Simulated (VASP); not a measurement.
# Co5Si14 in VASP: relaxation of the atoms with LDA

Aim: the relaxation of the atoms of Co5Si14 with LDA.

Everything below comes from runs of VASP 6.6.1. Logs are shortened: lines on timing, memory, paths and dates and some standing lists are left out, and cuts for length are marked.

## Step 1: Starting point

The cell holds a slab with vacuum, 19 atoms: a = 3.840 Å, b = 3.840 Å, c = 33.156 Å, α = 90.00°, β = 90.00°, γ = 120.00°.

The cell was built by a generator and needn't be a form met in nature.

## Step 2: Relaxation of the atoms, LDA

File INCAR:

```
SYSTEM = Co5Si14
PREC     = Accurate       ! precision mode
ENCUT    = 520            ! plane-wave cutoff, eV
EDIFF    = 1E-6           ! SCF threshold, eV
ISMEAR   = 1              ! smearing method
SIGMA    = 0.1            ! smearing width, eV
LREAL    = .FALSE.        ! projectors in reciprocal space
LASPH    = .TRUE.         ! aspherical terms in the spheres
NELM     = 100            ! most SCF steps
ALGO     = Normal         ! electronic algorithm
ISIF     = 2              ! what is computed and relaxed
LWAVE    = .FALSE.        ! write WAVECAR
LCHARG   = .FALSE.        ! write CHGCAR
IBRION   = 2              ! ionic algorithm
NSW      = 40             ! ionic steps
EDIFFG   = -0.01          ! ionic threshold
KPAR     = 2
```

File KPOINTS:

```
Automatic mesh
0
G
  13 13 1
  0 0 0
```

File POSCAR:

```
Co5Si14
1.0
    3.8402969286      0.0000000000      0.0000000000
   -1.9201484643      3.3257946983      0.0000000000
    0.0000000000      0.0000000000     33.1560000000
Si Co
14 5
Direct
    0.3333333333      0.6666666667      0.1960429485
    0.6666666667      0.3333333333      0.2195681023
    0.6666666667      0.3333333333      0.2904451683
    0.3333333333      0.6666666667      0.3370129087
    0.0000000000      0.0000000000      0.3835806491
    0.6666666667      0.3333333333      0.4301483894
    0.3333333333      0.6666666667      0.4767161298
    0.0000000000      0.0000000000      0.5232838702
    0.6666666667      0.3333333333      0.5698516106
    0.3333333333      0.6666666667      0.6164193509
    0.0000000000      0.0000000000      0.6629870913
    0.6666666667      0.3333333333      0.7095548317
    0.6666666667      0.3333333333      0.7804318977
    0.0000000000      0.0000000000      0.8039570515
    0.0000000000      0.0000000000      0.3137290385
    0.3333333333      0.6666666667      0.4068645192
    0.6666666667      0.3333333333      0.5000000000
    0.0000000000      0.0000000000      0.5931354808
    0.3333333333      0.6666666667      0.6862709615
```

Potentials or basis: VASP PAW LDA potentials, release 64 (Si, Co).

Run with:

```bash
$ cat potpaw_LDA.64/Si/POTCAR potpaw_LDA.64/Co/POTCAR > POTCAR
$ mpirun -np 2 vasp_std > vasp.out
```

OUTCAR:

```text
SYSTEM = Co5Si14
   PREC = Accurate
   ENCUT = 520
   EDIFF = 1E-6
   ISMEAR = 1
   LREAL = .FALSE.
   LASPH = .TRUE.
   NELM = 100
   ISIF = 2
   IBRION = 2
   NSW = 40
   EDIFFG = -0.01

 ion  position               nearest neighbor table
   1  0.333  0.667  0.196-   2 2.35   2 2.35   2 2.35
   2  0.667  0.333  0.220-   3 2.35   1 2.35   1 2.35   1 2.35
   3  0.667  0.333  0.290-  15 2.35  15 2.35  15 2.35   2 2.35   4 2.70   4 2.70   4 2.70
   4  0.333  0.667  0.337-  16 2.32  15 2.35  15 2.35  15 2.35   3 2.70   5 2.70   3 2.70   5 2.70
                             5 2.70   3 2.70
   5  0.000  0.000  0.384-  15 2.32  16 2.35  16 2.35  16 2.35   6 2.70   6 2.70   6 2.70   4 2.70
                             4 2.70   4 2.70
   6  0.667  0.333  0.430-  17 2.32  16 2.35  16 2.35  16 2.35   5 2.70   5 2.70   5 2.70   7 2.70
                             7 2.70   7 2.70
   7  0.333  0.667  0.477-  16 2.32  17 2.35  17 2.35  17 2.35   8 2.70   6 2.70   6 2.70   8 2.70
                             8 2.70   6 2.70
   8  0.000  0.000  0.523-  18 2.32  17 2.35  17 2.35  17 2.35   7 2.70   9 2.70   7 2.70   9 2.70
                             7 2.70   9 2.70
   9  0.667  0.333  0.570-  17 2.32  18 2.35  18 2.35  18 2.35  10 2.70  10 2.70  10 2.70   8 2.70
                             8 2.70   8 2.70
  10  0.333  0.667  0.616-  19 2.32  18 2.35  18 2.35  18 2.35   9 2.70   9 2.70   9 2.70  11 2.70
                            11 2.70  11 2.70
  11  0.000  0.000  0.663-  18 2.32  19 2.35  19 2.35  19 2.35  12 2.70  10 2.70  12 2.70  10 2.70
                            12 2.70  10 2.70
  12  0.667  0.333  0.710-  19 2.35  19 2.35  19 2.35  13 2.35  11 2.70  11 2.70  11 2.70
  13  0.667  0.333  0.780-  12 2.35  14 2.35  14 2.35  14 2.35
  14  0.000  0.000  0.804-  13 2.35  13 2.35  13 2.35
  15  0.000  0.000  0.314-   5 2.32   4 2.35   3 2.35   3 2.35   4 2.35   3 2.35   4 2.35
  16  0.333  0.667  0.407-   4 2.32   7 2.32   5 2.35   5 2.35   5 2.35   6 2.35   6 2.35   6 2.35

  17  0.667  0.333  0.500-   6 2.32   9 2.32   8 2.35   7 2.35   7 2.35   8 2.35   8 2.35   7 2.35

  18  0.000  0.000  0.593-  11 2.32   8 2.32  10 2.35  10 2.35  10 2.35   9 2.35   9 2.35   9 2.35

  19  0.333  0.667  0.686-  10 2.32  11 2.35  12 2.35  12 2.35  11 2.35  11 2.35  12 2.35

  LATTYP: Found a hexagonal cell.
 ALAT       =     3.8402969286
 C/A-ratio  =     8.6337073972

  Lattice vectors:

 A1 = (   3.8402969286,   0.0000000000,   0.0000000000)
 A2 = (  -1.9201484643,   3.3257946983,   0.0000000000)
 A3 = (   0.0000000000,   0.0000000000,  33.1560000000)

Analysis of symmetry for initial positions (statically):
=====================================================================
 Subroutine PRICEL returns:
 Original cell was already a primitive cell.

 Routine SETGRP: Setting up the symmetry group for a
 hexagonal supercell.

 Subroutine GETGRP returns: Found 12 space group operations
 (whereof  6 operations were pure point group operations)
 out of a pool of 24 trial point group operations.

The static configuration has the point symmetry C_3v.
 The point group associated with its full space group is D_3d.

Analysis of symmetry for dynamics (positions and initial velocities):
=====================================================================
 Subroutine PRICEL returns:
 Original cell was already a primitive cell.

 Routine SETGRP: Setting up the symmetry group for a
 hexagonal supercell.

 Subroutine GETGRP returns: Found 12 space group operations
 (whereof  6 operations were pure point group operations)
 out of a pool of 24 trial point group operations.

The dynamic configuration has the point symmetry C_3v.
 The point group associated with its full space group is D_3d.

 Subroutine INISYM returns: Found 12 space group operations
 (whereof  6 operations are pure point group operations),
 and found     1 'primitive' translations

----------------------------------------------------------------------------------------

                                     Primitive cell

  volume of cell :     423.4697

  direct lattice vectors                    reciprocal lattice vectors
     3.840296929  0.000000000  0.000000000     0.260396531  0.150340008  0.000000000
    -1.920148464  3.325794698  0.000000000     0.000000000  0.300680015  0.000000000
     0.000000000  0.000000000 33.156000000     0.000000000  0.000000000  0.030160454

  length of vectors
     3.840296929  3.840296929 33.156000000     0.300680015  0.300680015  0.030160454

  position of ions in fractional coordinates (direct lattice)
     0.333333333  0.666666667  0.196042949
     0.666666667  0.333333333  0.219568102
     0.666666667  0.333333333  0.290445168
     0.333333333  0.666666667  0.337012909
     0.000000000  0.000000000  0.383580649
     0.666666667  0.333333333  0.430148389
[... 11 lines left out ...]
     0.000000000  0.000000000  0.593135481
     0.333333333  0.666666667  0.686270961

  ion indices of the primitive-cell ions
   primitive index   ion index
                 1           1
                 2           2
                 3           3
                 4           4
                 5           5
                 6           6
[... 11 lines left out ...]
                18          18
                19          19

----------------------------------------------------------------------------------------

 KPOINTS: Automatic mesh

Automatic generation of k-mesh.
 Grid dimensions read from file:
 generate k-points for:   13   13    1

 Generating k-lattice:

  Cartesian coordinates                     Fractional coordinates (reciprocal lattice)
     0.020030502  0.011564616  0.000000000     0.076923077  0.000000000  0.000000000
     0.000000000  0.023129232  0.000000000     0.000000000  0.076923077  0.000000000
     0.000000000  0.000000000  0.030160454     0.000000000  0.000000000  1.000000000

  Length of vectors
     0.023129232  0.023129232  0.030160454

  Shift w.r.t. Gamma in fractional coordinates (k-lattice)
     0.000000000  0.000000000  0.000000000

 Subroutine IBZKPT returns following result:
 ===========================================

 Found     21 irreducible k-points:

 Following reciprocal coordinates:
            Coordinates               Weight
  0.000000  0.000000  0.000000      1.000000
  0.076923  0.000000  0.000000      6.000000
  0.153846  0.000000  0.000000      6.000000
  0.230769  0.000000  0.000000      6.000000
  0.307692  0.000000  0.000000      6.000000
  0.384615  0.000000  0.000000      6.000000
[... 13 lines left out ...]
  0.384615  0.230769  0.000000      6.000000
  0.307692  0.307692  0.000000      6.000000
   k-points           NKPTS =     21   k-points in BZ     NKDIM =     21   number of bands    NBANDS=     60
   number of dos      NEDOS =    301   number of ions     NIONS =     19
   total plane-waves  NPLWV = 225000
   dimension x,y,z NGX =    30 NGY =   30 NGZ =  250
   dimension x,y,z NGXF=    60 NGYF=   60 NGZF=  500
   ions per type =              14   5
   NGX,Y,Z   is equivalent  to a cutoff of  12.99, 12.99, 12.54 a.u.
   NGXF,Y,Z  is equivalent  to a cutoff of  25.97, 25.97, 25.07 a.u.
 SYSTEM =  Co5Si14
   PREC   = accura    normal or accurate (medium, high low for compatibility)
   ISTART =      0    job   : 0-new  1-cont  2-samecut
   ICHARG =      2    charge: 1-file 2-atom 10-const
   ISPIN  =      1    spin polarized calculation?
   LNONCOLLINEAR =      F non collinear calculations
   LSORBIT =      F    spin-orbit coupling
   LASPH  =      T    aspherical Exc in radial PAW
   ENCUT  =  520.0 eV  38.22 Ry    6.18 a.u.   7.14  7.14 61.65*2*pi/ulx,y,z
   NELM   =    100;   NELMIN=  2; NELMDL= -5     # of ELM steps
   EDIFF  = 0.1E-05   stopping-criterion for ELM
   LREAL  =      F    real-space projection
   EDIFFG = -.1E-01   stopping-criterion for IOM
   NSW    =     40    number of steps for IOM
   IBRION =      2    ionic relax: 0-MD 1-quasi-New 2-CG
   NFREE  =      1    steps in history (QN), initial steepest desc. (CG)
   ISIF   =      2    stress and relaxation
   ISYM   =      2    0-nonsym 1-usesym 2-fastsym
   POTIM  = 0.5000    time-step for ionic-motion
   TEBEG  =    0.0;   TEEND  =   0.0 temperature during run
   PSTRESS=    0.0 pullay stress
   NELECT =     101.0000    total number of electrons
   NUPDOWN=      -1.0000    fix difference up-down
   EMIN   =  10.00;   EMAX   =-10.00  energy-range for DOS
   EFERMI =   0.00;   METHOD = LEGACY
   ISMEAR =     1;   SIGMA  =   0.10  broadening in eV -4-tet -1-fermi 0-gaus
   EFERMI_NEDOS =   21; number of points for ismear=-14 and -15
   IALGO  =     38    algorithm
   IMIX   =      4    mixing-type and parameters
     AMIX     =   0.40;   BMIX     =  1.00
     AMIX_MAG =   1.60;   BMIX_MAG =  1.00
  volume/ion in A,a.u.               =      22.29       150.41
  Fermi-wavevector in a.u.,A,eV,Ry     =   1.015254  1.918551 14.024065  1.030740
  Thomas-Fermi vector in A             =   2.148529
   LORBIT       =      0    0 simple, 1 ext, 2 COOP (PROOUT), +10 PAW based schemes
   GGA     = CA    functional components
   LHFCALC =     F    Hartree Fock is set to
   AEXX    =    0.0000 exact exchange contribution
   IVDW    =     0    specifies the selected vdW correction
   LEPSILON=     F    determine dielectric tensor
   LRPA    =     F    only Hartree local field effects (RPA)
 conjugate gradient relaxation of ions
 non-spin polarized calculation
 Methfessel and Paxton  Order N= 1 SIGMA  =   0.10
  energy-cutoff  :      520.00
  volume of cell :      423.47
 maximum number of plane-waves:     11461
 NGX is ok and might be reduce to    30
   NGX = 15   NGY = 15   NGZ =123

--------------------------------------- Ionic step        1  -------------------------------------------

 number of electron     100.9999980 magnetization

 Free energy of the ion-electron system (eV)
  ---------------------------------------------------
  ext. energy  EPLUGINS =         0.00000000
  ---------------------------------------------------
  free energy    TOTEN  =      -128.74922894 eV

  energy without entropy =     -128.74767124  energy(sigma->0) =     -128.74870970

------------------------ aborting loop because EDIFF is reached ----------------------------------------

  FORCE on cell =-STRESS in cart. coord.  units (eV):
  Direction    XX          YY          ZZ          XY          YZ          ZX
  --------------------------------------------------------------------------------------
  -------------------------------------------------------------------------------------
  Total      -19.5679234    -19.5679234    -13.2377277      0.0000000      0.0000000      0.0000000
  in kB      -74.0342958    -74.0342958    -50.0843052      0.0000000      0.0000000      0.0000000
  external PRESSURE =     -66.0509656 kB  Pullay stress =       0.0000000 kB
[... 140 lines left out ...]
  FREE ENERGIE OF THE ION-ELECTRON SYSTEM (eV)
  ---------------------------------------------------
  free  energy   TOTEN  =      -128.9701556902 eV

  energy  without entropy=     -128.9633480689  energy(sigma->0) =     -128.96788648

[... ionic steps 4 to 19 ...]

--------------------------------------- Ionic step       20  -------------------------------------------

 number of electron     100.9999979 magnetization

------------------------ aborting loop because EDIFF is reached ----------------------------------------

  FORCE on cell =-STRESS in cart. coord.  units (eV):
  Direction    XX          YY          ZZ          XY          YZ          ZX
  --------------------------------------------------------------------------------------
  -------------------------------------------------------------------------------------
  Total       -9.4062273     -9.4062273      0.1609397      0.0000000      0.0000000      0.0000000
  in kB      -35.5880078    -35.5880078      0.6089077      0.0000000      0.0000000      0.0000000
  external PRESSURE =     -23.5223693 kB  Pullay stress =       0.0000000 kB
[... 91 lines left out ...]
  energy  without entropy=     -129.3503777440  energy(sigma->0) =     -129.35155623

--------------------------------------- Ionic step       22  -------------------------------------------

 number of electron     100.9999979 magnetization

 Free energy of the ion-electron system (eV)
  ---------------------------------------------------
  ext. energy  EPLUGINS =         0.00000000
  ---------------------------------------------------
  free energy    TOTEN  =      -129.35222486 eV

  energy without entropy =     -129.35038326  energy(sigma->0) =     -129.35161099

 E-fermi :   3.8972     XC(G=0):  -7.7249

 val. band max:        3.8961499073   @ k =   0.3077   0.0769   0.0000
 cond. band min:       3.9152786691   @ k =   0.3077   0.1538   0.0000
 fundamental gap:      0.0191287617
 Fermi energy:         3.8972171334

 k-point     1 :       0.0000    0.0000    0.0000
  band No.  band energies     occupation
      1      -9.1838      2.00000
      2      -8.8411      2.00000
      3      -8.2547      2.00000
      4      -7.6056      2.00000
      5      -7.1794      2.00000
      6      -6.8509      2.00000
[... 1358 lines left out ...]
  FREE ENERGIE OF THE ION-ELECTRON SYSTEM (eV)
  ---------------------------------------------------
  free  energy   TOTEN  =      -129.3522248561 eV

  energy  without entropy=     -129.3503832593  energy(sigma->0) =     -129.35161099

 reached required accuracy - stopping structural energy minimisation
```

Wall time 1.9 h (2 MPI ranks of Intel Xeon Platinum 8488C (Sapphire Rapids), shared host); peak memory 0.68 GiB.

Results:

| Quantity | Value |
| --- | --- |
| Free energy | -129.3522 eV |
| Energy gained by relaxing | 31.7 meV/atom |
| Ionic steps | 22 |
| Largest force after relaxing | 0.006 eV/Å |
| Band gap on the k mesh | none (metal or under the smearing width) |

Forces in eV/Å, atoms in the order of the input:
```
Si   0.000  0.000 -0.001
Si   0.000  0.000 -0.006
Si   0.000  0.000 -0.002
Si   0.000  0.000 -0.004
Si   0.000  0.000 -0.006
Si   0.000  0.000 -0.003
Si   0.000  0.000  0.003
Si   0.000  0.000 -0.003
Si   0.000  0.000  0.003
Si   0.000  0.000  0.006
Si   0.000  0.000  0.004
Si   0.000  0.000  0.002
Si   0.000  0.000  0.006
Si   0.000  0.000  0.001
Co   0.000  0.000  0.004
Co   0.000  0.000  0.000
Co   0.000  0.000  0.000
Co   0.000  0.000  0.000
Co   0.000  0.000 -0.004
```

Step by step:
```csv
step,energy change (eV),largest force (eV/Å),pressure (GPa)
1,0.0000,1.0798,-6.61
2,-0.1767,0.4829,-6.26
3,-0.2209,0.3373,-5.98
4,-0.2464,0.3197,-5.88
5,-0.3004,0.2571,-5.57
6,-0.3038,0.5916,-4.84
7,-0.3205,0.3872,-5.22
8,-0.3413,0.3447,-5.10
9,-0.3954,0.2907,-4.77
10,-0.4646,0.4177,-4.04
11,-0.4189,0.7824,-2.37
12,-0.4785,0.5257,-3.56
13,-0.5166,0.4788,-3.39
14,-0.5822,0.3204,-2.76
15,-0.5870,0.2541,-2.51
16,-0.5966,0.1372,-2.44
17,-0.5999,0.0615,-2.35
18,-0.6010,0.0505,-2.35
19,-0.6023,0.0484,-2.37
20,-0.6029,0.0207,-2.35
21,-0.6029,0.0234,-2.35
22,-0.6030,0.0063,-2.36
```

Final structure:
```yaml
crystal:
  lattice:
    - [3.84030, 0.00000, 0.00000]
    - [-1.92015, 3.32579, 0.00000]
    - [0.00000, 0.00000, 33.15600]
  atoms:
    - { symbol: Si, position: [0.33333, 0.66667, 0.21199] }
    - { symbol: Si, position: [0.66667, 0.33333, 0.23121] }
    - { symbol: Si, position: [0.66667, 0.33333, 0.30377] }
    - { symbol: Si, position: [0.33333, 0.66667, 0.34080] }
    - { symbol: Si, position: [0.00000, 0.00000, 0.39022] }
    - { symbol: Si, position: [0.66667, 0.33333, 0.43146] }
    - { symbol: Si, position: [0.33333, 0.66667, 0.47885] }
    - { symbol: Si, position: [0.00000, 0.00000, 0.52115] }
    - { symbol: Si, position: [0.66667, 0.33333, 0.56854] }
    - { symbol: Si, position: [0.33333, 0.66667, 0.60978] }
    - { symbol: Si, position: [0.00000, 0.00000, 0.65920] }
    - { symbol: Si, position: [0.66667, 0.33333, 0.69623] }
    - { symbol: Si, position: [0.66667, 0.33333, 0.76879] }
    - { symbol: Si, position: [0.00000, 0.00000, 0.78801] }
    - { symbol: Co, position: [0.00000, 0.00000, 0.32296] }
    - { symbol: Co, position: [0.33333, 0.66667, 0.40987] }
    - { symbol: Co, position: [0.66667, 0.33333, 0.50000] }
    - { symbol: Co, position: [0.00000, 0.00000, 0.59013] }
    - { symbol: Co, position: [0.33333, 0.66667, 0.67704] }
```

Spin polarisation is off, so any magnetic state and its effect on volume and gap are missing.
